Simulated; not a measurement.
The elements of this relaxed trial crystal are hidden behind letters.

```
lattice vectors (Å)
   2.4938   -9.8772    0.0000
   2.4938    9.8772    0.0000
   0.0000    0.0000    4.7601
fractional positions
X 0.0894 0.9106 0.0000
X 0.9106 0.0894 0.0000
Z 0.6429 0.3571 0.5000
Z 0.3571 0.6429 0.5000
Q 0.7861 0.2139 0.5000
Q 0.2139 0.7861 0.5000
Q 0.5000 0.5000 0.5000
```

These are results of an electronic-structure code, DFT PBE, scalar-relativistic, plane waves, PAW, not measurements. The final run on the 7-atom cell used 420 eV, a Γ-centred 8×8×6 mesh, 0.10 eV smearing and no spin polarisation.

```
Space group                              : Cmmm (No. 65)
Conventional cell                        : a = 4.988 Å, b = 19.754 Å, c = 4.760 Å
Volume per atom                          : 33.50 Å³
Density                                  : 4.47 g/cm³
Formation energy                         : +0.08 eV/atom
Gap on the 8×8×6 mesh of the 7-atom cell : 0 eV (a metal)
```

Energies are uncorrected and count from the elements' standard states at the same level.

Question: X is an s-block element of period 4, Z is a p-block element of period 5 and Q is a d-block element of period 5. Which elements are they?

Answer: X = K, Z = In, Q = Ag, so the formula is K2In2Ag3. Density times volume gives a mean mass of 4.47 × 33.50/1.6605 = 90.2 u per atom, and this set has 90.2 u. K has 2 Ag at 3.42 Å, 1 K at 3.53 Å, 4 In at 3.61 Å and 4 Ag at 3.87 Å; around In lie 4 Ag at 2.82–2.86 Å and 4 K at 3.61 Å; Ag on a site of symmetry m2m is surrounded by 3 In at 2.83–2.86 Å, 2 Ag at 2.87 Å and 2 K at 3.42 Å; 1 more site not described. Other sets within the hints have nearly the same mass, so mass alone doesn't settle it; this one was computed.

Symmetry constrained the relaxation, so the result can be a saddle point. Another cell of the same search, in P6/mmm, lies 118 meV/atom lower, so this cell isn't the stable form at this level.

Time and hardware: 3 of the runs behind this (PBE cell relaxation; inputs of 7 atoms) took 1.8 to 12 min of wall time each, on one thread of Arm Neoverse V1. Launch command: `dft run input.yaml --threads 1 --pin off --max-ram 2560MiB --backend cpu --events-out ev --progress --plain --runs-dir out`. The hosts were shared with other jobs. The program was a development build.
